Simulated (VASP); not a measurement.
# Bi: relaxed cell and band gap, by functional and dispersion

Bi, R-3m (no. 166), 2 atoms in the cell.

| Functional | Dispersion | Volume (Å³/atom) | Change from the starting volume (fraction) | Gap, path and mesh (eV) |
|---|---|---|---|---|
| Opt(MS+rVV10) | in the functional | 34.32 | -0.021 | 0.00 |
| r2SCAN+rVV10 | in the functional | 35.73 | 0.019 | 0.00 |
| PBE+rVV10L | in the functional | 35.84 | 0.022 | 0.00 |
| PBE | TS+SCS | 35.58 | 0.015 | 0.00 |

## Input of the first row

INCAR.step1:
```
PREC = Accurate
ENCUT = 600
EDIFF = 1E-5
ISMEAR = 1
SIGMA = 0.1
LREAL = False
LASPH = True
GGA_COMPAT = False
ALGO = Normal
NELM = 150
ISIF = 2
LWAVE = True
LCHARG = False
GGA = PE
KPAR = 2
```

INCAR.step2:
```
PREC = Accurate
ENCUT = 600
EDIFF = 1E-7
ISMEAR = 1
SIGMA = 0.1
LREAL = False
LASPH = True
GGA_COMPAT = False
ALGO = Normal
NELM = 150
ISIF = 3
LWAVE = False
LCHARG = False
XC = MS2
XC1_P1 = 0.2501
XC1_P2 = 0.3916
XC1_P3 = 0.9104
LUSE_VDW = True
BPARAM = 26.26
LMIXTAU = True
IBRION = 2
EDIFFG = -0.002
NSW = 60
ISTART = 1
KPAR = 2
```

INCAR.step3, as INCAR.step2 but for:
```
- NSW = 60
- ISTART = 1
+ NSW = 40
```

INCAR.step4, as INCAR.step3 but for:
```
- ISIF = 3
- IBRION = 2
- EDIFFG = -0.002
- NSW = 40
+ ISIF = 2
+ NBANDS = 22
```

KPOINTS:
```
k-points
0
Gamma
  6 6 6
```

KPOINTS_OPT:
```
path GLB1,BZGX,QFP1Z,LP
8
line-mode
reciprocal
 0.0000000000  0.0000000000  0.0000000000  G
 0.5000000000  0.0000000000  0.0000000000  L

 0.5000000000  0.0000000000  0.0000000000  L
 0.5000000000  0.2403434496 -0.2403434496  B1

 0.7596565504  0.5000000000  0.2403434496  B
 0.5000000000  0.5000000000  0.5000000000  Z

 0.5000000000  0.5000000000  0.5000000000  Z
 0.0000000000  0.0000000000  0.0000000000  G

 0.0000000000  0.0000000000  0.0000000000  G
 0.3701717248  0.0000000000 -0.3701717248  X

 0.6298282752  0.3701717248  0.0000000000  Q
 0.5000000000  0.5000000000  0.0000000000  F

 0.5000000000  0.5000000000  0.0000000000  F
 0.6298282752  0.6298282752  0.2403434496  P1

 0.6298282752  0.6298282752  0.2403434496  P1
 0.5000000000  0.5000000000  0.5000000000  Z

 0.5000000000  0.0000000000  0.0000000000  L
 0.7596565504  0.3701717248  0.3701717248  P
```

POSCAR.step1:
```
Bi
1.0
    2.2675000000      1.3091417354      3.9380000000
   -2.2675000000      1.3091417354      3.9380000000
    0.0000000000     -2.6182834708      3.9380000000
Bi
2
Direct
    0.7660000000      0.7660000000      0.7660000000
    0.2340000000      0.2340000000      0.2340000000
```

Commands (each step's output is kept before the next begins):
```
cat potpaw_PBE.64/Bi_d/POTCAR > POTCAR
cp INCAR.step1 INCAR
cp POSCAR.step1 POSCAR
mpirun -np 2 vasp_std > vasp.out
cp INCAR.step2 INCAR
mpirun -np 2 vasp_std > vasp.out
cp CONTCAR POSCAR
rm WAVECAR CHG
cp INCAR.step3 INCAR
mpirun -np 2 vasp_std > vasp.out
cp CONTCAR POSCAR
rm WAVECAR CHG
cp INCAR.step4 INCAR
mpirun -np 2 vasp_std > vasp.out
```

Changes of row 2 against the first:
```
(steps 2 and 3 and 4)
- XC = MS2
- XC1_P1 = 0.2501
- XC1_P2 = 0.3916
- XC1_P3 = 0.9104
- BPARAM = 26.26
+ METAGGA = R2SCAN
+ BPARAM = 11.95
```

VASP 6.6.1 took 3239 s on 2 cores (Intel Xeon Platinum 8259CL @ 2.50GHz (Skylake/Cascade Lake)), a shared host.
